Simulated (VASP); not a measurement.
# In2Se3 in VASP: relaxation of cell and atoms with revPBE+D3(BJ)

Aim: the relaxation of cell and atoms of In2Se3 with revPBE+D3(BJ).

All numbers are computed with VASP 6.6.1; they aren't measurements. Logs are shortened: lines on timing, memory, paths and dates and some standing lists are left out, and cuts for length are marked.

## 1. The sheet as given

The cell holds a sheet with vacuum, 5 atoms: a = 4.070 Å, b = 4.070 Å, c = 22.750 Å, α = 90.00°, β = 90.00°, γ = 120.00°.

The cell was built by a generator and needn't be a form met in nature.

## 2. Relaxation of cell and atoms, revPBE+D3(BJ)

File INCAR:

```
SYSTEM = In2Se3
PREC = Accurate
ENCUT = 600
EDIFF = 1E-7
ISMEAR = 0
SIGMA = 0.03
LREAL = .FALSE.
LASPH = .TRUE.
NELM = 120
ALGO = Fast
ISIF = 3
LWAVE = .FALSE.
LCHARG = .FALSE.
GGA = RE
IVDW = 12
IBRION = 2
NSW = 40
EDIFFG = -0.005
LATTICE_CONSTRAINTS = .TRUE. .TRUE. .FALSE.
KPAR = 2
```

File KPOINTS:

```
regular mesh
0
G
  12 12 1
  0 0 0
```

File POSCAR:

```
In2Se3
1.0
    4.0700000000      0.0000000000      0.0000000000
   -2.0350000000      3.5247233900      0.0000000000
    0.0000000000      0.0000000000     22.7500000000
Se In
3 2
Direct
    0.3333330000      0.6666670000      0.3516483500
    0.6666670000      0.3333330000      0.5120879100
    0.3333330000      0.6666670000      0.6483516500
    0.6666670000      0.3333330000      0.4000000000
    0.0000000000      0.0000000000      0.5868131900
```

Potentials or basis: VASP PAW PBE potentials, release 64 (Se, In_d).

Started as:

```
cat potpaw_PBE.64/Se/POTCAR potpaw_PBE.64/In_d/POTCAR > POTCAR
mpirun -np 2 vasp_std > vasp.out
```

OUTCAR:

```text
SYSTEM = In2Se3
   PREC = Accurate
   ENCUT = 600
   EDIFF = 1E-7
   ISMEAR = 0
   LREAL = .FALSE.
   LASPH = .TRUE.
   NELM = 120
   ISIF = 3
   GGA = RE
   IVDW = 12
   IBRION = 2
   NSW = 40
   EDIFFG = -0.005
 IVDW          = 12

 ion  position               nearest neighbor table
   1  0.333  0.667  0.352-   4 2.59   4 2.59   4 2.59
   2  0.667  0.333  0.512-   4 2.55   5 2.90   5 2.90   5 2.90
   3  0.333  0.667  0.648-   5 2.74   5 2.74   5 2.74
   4  0.667  0.333  0.400-   2 2.55   1 2.59   1 2.59   1 2.59
   5  0.000  0.000  0.587-   3 2.74   3 2.74   3 2.74   2 2.90   2 2.90   2 2.90

  LATTYP: Found a hexagonal cell.
 ALAT       =     4.0700000000
 C/A-ratio  =     5.5896805897

  Lattice vectors:

 A1 = (   4.0700000000,   0.0000000000,   0.0000000000)
 A2 = (  -2.0350000000,   3.5247233900,   0.0000000000)
 A3 = (   0.0000000000,   0.0000000000,  22.7500000000)

Analysis of symmetry for initial positions (statically):
=====================================================================
 Subroutine PRICEL returns:
 Original cell was already a primitive cell.

 Routine SETGRP: Setting up the symmetry group for a
 hexagonal supercell.

 Subroutine GETGRP returns: Found  6 space group operations
 (whereof  6 operations were pure point group operations)
 out of a pool of 24 trial point group operations.

The static configuration has the point symmetry C_3v.

Analysis of symmetry for dynamics (positions and initial velocities):
=====================================================================
 Subroutine PRICEL returns:
 Original cell was already a primitive cell.

 Routine SETGRP: Setting up the symmetry group for a
 hexagonal supercell.

 Subroutine GETGRP returns: Found  6 space group operations
 (whereof  6 operations were pure point group operations)
 out of a pool of 24 trial point group operations.

The dynamic configuration has the point symmetry C_3v.

 Subroutine INISYM returns: Found  6 space group operations
 (whereof  6 operations are pure point group operations),
 and found     1 'primitive' translations

----------------------------------------------------------------------------------------

                                     Primitive cell

  volume of cell :     326.3630

  direct lattice vectors                    reciprocal lattice vectors
     4.070000000  0.000000000  0.000000000     0.245700246  0.141855103  0.000000000
    -2.035000000  3.524723390  0.000000000     0.000000000  0.283710206  0.000000000
     0.000000000  0.000000000 22.750000000     0.000000000  0.000000000  0.043956044

  length of vectors
     4.070000000  4.069999997 22.750000000     0.283710206  0.283710206  0.043956044

  position of ions in fractional coordinates (direct lattice)
     0.333333000  0.666667000  0.351648350
     0.666667000  0.333333000  0.512087910
     0.333333000  0.666667000  0.648351650
     0.666667000  0.333333000  0.400000000
     0.000000000  0.000000000  0.586813190

  ion indices of the primitive-cell ions
   primitive index   ion index
                 1           1
                 2           2
                 3           3
                 4           4
                 5           5

----------------------------------------------------------------------------------------

 KPOINTS: regular mesh

Automatic generation of k-mesh.
 Grid dimensions read from file:
 generate k-points for:   12   12    1

 Generating k-lattice:

  Cartesian coordinates                     Fractional coordinates (reciprocal lattice)
     0.020475020  0.011821259  0.000000000     0.083333333 -0.000000000  0.000000000
     0.000000000  0.023642517  0.000000000     0.000000000  0.083333333  0.000000000
     0.000000000  0.000000000  0.043956044     0.000000000  0.000000000  1.000000000

  Length of vectors
     0.023642517  0.023642517  0.043956044

  Shift w.r.t. Gamma in fractional coordinates (k-lattice)
     0.000000000  0.000000000  0.000000000

 Subroutine IBZKPT returns following result:
 ===========================================

 Found     19 irreducible k-points:

 Following reciprocal coordinates:
            Coordinates               Weight
  0.000000  0.000000  0.000000      1.000000
  0.083333  0.000000  0.000000      6.000000
  0.166667  0.000000  0.000000      6.000000
  0.250000 -0.000000  0.000000      6.000000
  0.333333 -0.000000  0.000000      6.000000
  0.416667  0.000000  0.000000      6.000000
[... 11 lines left out ...]
  0.333333  0.250000  0.000000     12.000000
  0.333333  0.333333  0.000000      2.000000
   k-points           NKPTS =     19   k-points in BZ     NKDIM =     19   number of bands    NBANDS=     26
   number of dos      NEDOS =    301   number of ions     NIONS =      5
   total plane-waves  NPLWV = 248832
   dimension x,y,z NGX =    36 NGY =   36 NGZ =  192
   dimension x,y,z NGXF=    72 NGYF=   72 NGZF=  384
   ions per type =               3   2
   NGX,Y,Z   is equivalent  to a cutoff of  14.70, 14.70, 14.03 a.u.
   NGXF,Y,Z  is equivalent  to a cutoff of  29.41, 29.41, 28.06 a.u.
 SYSTEM =  In2Se3
   PREC   = accura    normal or accurate (medium, high low for compatibility)
   ISTART =      0    job   : 0-new  1-cont  2-samecut
   ICHARG =      2    charge: 1-file 2-atom 10-const
   ISPIN  =      1    spin polarized calculation?
   LNONCOLLINEAR =      F non collinear calculations
   LSORBIT =      F    spin-orbit coupling
   LASPH  =      T    aspherical Exc in radial PAW
   ENCUT  =  600.0 eV  44.10 Ry    6.64 a.u.   8.13  8.13 45.44*2*pi/ulx,y,z
   NELM   =    120;   NELMIN=  2; NELMDL= -5     # of ELM steps
   EDIFF  = 0.1E-06   stopping-criterion for ELM
   LREAL  =      F    real-space projection
   EDIFFG = -.5E-02   stopping-criterion for IOM
   NSW    =     40    number of steps for IOM
   IBRION =      2    ionic relax: 0-MD 1-quasi-New 2-CG
   NFREE  =      1    steps in history (QN), initial steepest desc. (CG)
   ISIF   =      3    stress and relaxation
   ISYM   =      2    0-nonsym 1-usesym 2-fastsym
   POTIM  = 0.5000    time-step for ionic-motion
   TEBEG  =    0.0;   TEEND  =   0.0 temperature during run
   PSTRESS=    0.0 pullay stress
   NELECT =      44.0000    total number of electrons
   NUPDOWN=      -1.0000    fix difference up-down
   EMIN   =  10.00;   EMAX   =-10.00  energy-range for DOS
   EFERMI =   0.00;   METHOD = LEGACY
   ISMEAR =     0;   SIGMA  =   0.03  broadening in eV -4-tet -1-fermi 0-gaus
   EFERMI_NEDOS =   21; number of points for ismear=-14 and -15
   IALGO  =     68    algorithm
   IMIX   =      4    mixing-type and parameters
     AMIX     =   0.40;   BMIX     =  1.00
     AMIX_MAG =   1.60;   BMIX_MAG =  1.00
  volume/ion in A,a.u.               =      65.27       440.48
  Fermi-wavevector in a.u.,A,eV,Ry     =   0.839445  1.586321  9.587583  0.704667
  Thomas-Fermi vector in A             =   1.953664
   LORBIT       =      0    0 simple, 1 ext, 2 COOP (PROOUT), +10 PAW based schemes
   GGA     = RE    functional components
   LHFCALC =     F    Hartree Fock is set to
   AEXX    =    0.0000 exact exchange contribution
   IVDW    =    12    specifies the selected vdW correction
   LEPSILON=     F    determine dielectric tensor
   LRPA    =     F    only Hartree local field effects (RPA)
 conjugate gradient relaxation of ions
 non-spin polarized calculation
 RMM-DIIS sequential band-by-band and
 Gauss-broadening in eV      SIGMA  =   0.03
  energy-cutoff  :      600.00
  volume of cell :      326.36
 maximum number of plane-waves:     10933
 NGX is ok and might be reduce to    36
   NGX = 17   NGY = 17   NGZ = 91

--------------------------------------- Ionic step        1  -------------------------------------------

 number of electron      43.9999997 magnetization

 Free energy of the ion-electron system (eV)
  ---------------------------------------------------
  ext. energy  EPLUGINS =         0.00000000
  ---------------------------------------------------
  free energy    TOTEN  =       -16.71906364 eV

  energy without entropy =      -16.71906364  energy(sigma->0) =      -16.71906364

------------------------ aborting loop because EDIFF is reached ----------------------------------------

 Edisp (eV)   -2.40257

 E8    (eV) :    -1.7352

  FORCE on cell =-STRESS in cart. coord.  units (eV):
  Direction    XX          YY          ZZ          XY          YZ          ZX
  --------------------------------------------------------------------------------------
  -------------------------------------------------------------------------------------
  Total      -0.08929    -0.08929    -0.62461    -0.00000     0.00000    -0.00000
  in kB      -0.43833    -0.43833    -3.06633    -0.00000     0.00000    -0.00000
  external pressure =       -1.31 kB  Pullay stress =        0.00 kB
[... 106 lines left out ...]
  FREE ENERGIE OF THE ION-ELECTRON SYSTEM (eV)
  ---------------------------------------------------
  free  energy   TOTEN  =       -19.2020236830 eV

  energy  without entropy=      -19.2020236830  energy(sigma->0) =      -19.20202368

[... ionic steps 4 to 13 ...]

--------------------------------------- Ionic step       14  -------------------------------------------

 number of electron      44.0000006 magnetization

------------------------ aborting loop because EDIFF is reached ----------------------------------------

 Edisp (eV)   -2.45313

 E8    (eV) :    -1.7723
[... 75 lines left out ...]
  energy  without entropy=      -19.2256356801  energy(sigma->0) =      -19.22563568

--------------------------------------- Ionic step       16  -------------------------------------------

 number of electron      44.0000006 magnetization

 Free energy of the ion-electron system (eV)
  ---------------------------------------------------
  ext. energy  EPLUGINS =         0.00000000
  ---------------------------------------------------
  free energy    TOTEN  =       -16.77397136 eV

  energy without entropy =      -16.77397136  energy(sigma->0) =      -16.77397136

 E-fermi :  -1.4538     XC(G=0):  -4.3103

 val. band max:       -1.6049833699   @ k =   0.1667   0.0000   0.0000
 cond. band min:      -0.6666700308   @ k =   0.0000   0.0000   0.0000
 fundamental gap:      0.9383133390
 Fermi energy:        -1.4538186424

 k-point     1 :       0.0000    0.0000    0.0000
  band No.  band energies     occupation
      1     -16.4109      2.00000
      2     -16.2735      2.00000
      3     -16.2735      2.00000
      4     -16.1601      2.00000
      5     -16.1601      2.00000
      6     -15.4270      2.00000
[... 576 lines left out ...]
  FREE ENERGIE OF THE ION-ELECTRON SYSTEM (eV)
  ---------------------------------------------------
  free  energy   TOTEN  =       -19.2256507575 eV

  energy  without entropy=      -19.2256507575  energy(sigma->0) =      -19.22565076

 reached required accuracy - stopping structural energy minimisation
```

Wall time 17 min (2 MPI ranks of Intel Xeon 6975P-C (Granite Rapids), shared host); peak memory 0.72 GiB.

Results:

- Free energy: -19.2257 eV
- Relaxed volume: 63.99 Å³/atom
- Relaxed cell: a = 4.030 Å, b = 4.030 Å, c = 22.750 Å, α = 90.00°, β = 90.00°, γ = 120.00°
- Space group after relaxing (to 0.05 Å): P3m1 (No. 156)
- Energy gained by relaxing: 20.8 meV/atom
- Ionic steps: 16
- Largest force after relaxing: 0.004 eV/Å
- Band gap on the k mesh: 0.94 eV, indirect (least direct gap 0.99 eV)
- Dispersion energy per atom: -0.490 eV

Forces on the atoms (eV/Å):
```
Se   0.000  0.000 -0.001
Se   0.000  0.000 -0.004
Se   0.000  0.000  0.001
In   0.000  0.000  0.001
In   0.000  0.000  0.003
```

The path:
| step | energy change (eV) | largest force (eV/Å) | pressure (GPa) | volume (Å³) |
| --- | --- | --- | --- | --- |
| 1 | 0.0000 | 1.1160 | -0.13 | 326.36 |
| 2 | -0.0743 | 0.4558 | -0.19 | 325.80 |
| 3 | -0.0804 | 0.6222 | -0.19 | 325.59 |
| 4 | -0.1015 | 0.1204 | 0.19 | 319.51 |
| 5 | -0.1015 | 0.1336 | 0.18 | 319.67 |
| 6 | -0.1034 | 0.0385 | 0.05 | 320.76 |
| 7 | -0.1034 | 0.0318 | 0.02 | 320.91 |
| 8 | -0.1034 | 0.0324 | 0.03 | 320.88 |
| 9 | -0.1036 | 0.0264 | 0.03 | 320.75 |
| 10 | -0.1039 | 0.0282 | 0.02 | 320.37 |
| 11 | -0.1038 | 0.0645 | 0.00 | 319.60 |
| 12 | -0.1039 | 0.0441 | 0.00 | 320.05 |
| 13 | -0.1040 | 0.0093 | 0.04 | 319.74 |
| 14 | -0.1040 | 0.0088 | 0.01 | 319.82 |
| 15 | -0.1040 | 0.0054 | 0.01 | 319.80 |
| 16 | -0.1040 | 0.0044 | -0.01 | 319.94 |

Final structure:
```cif
data_structure
_symmetry_space_group_name_H-M 'P 1'
_symmetry_Int_Tables_number 1
_cell_length_a 4.0298
_cell_length_b 4.0298
_cell_length_c 22.7500
_cell_angle_alpha 90.000
_cell_angle_beta 90.000
_cell_angle_gamma 120.000
_cell_volume 319.94
loop_
_atom_site_label
_atom_site_type_symbol
_atom_site_fract_x
_atom_site_fract_y
_atom_site_fract_z
_atom_site_occupancy
Se1 Se 0.33333 0.66667 0.34704 1
Se2 Se 0.66667 0.33333 0.51406 1
Se3 Se 0.33333 0.66667 0.64694 1
In1 In 0.66667 0.33333 0.40317 1
In2 In 0.00000 0.00000 0.58769 1
```

Caveat: the PAW data sets were made with another functional, which shifts forces and pressure a little; spin-orbit coupling is left out, which moves the levels of the heavy elements. revPBE gaps usually lie below the measured ones, often by a third to a half.
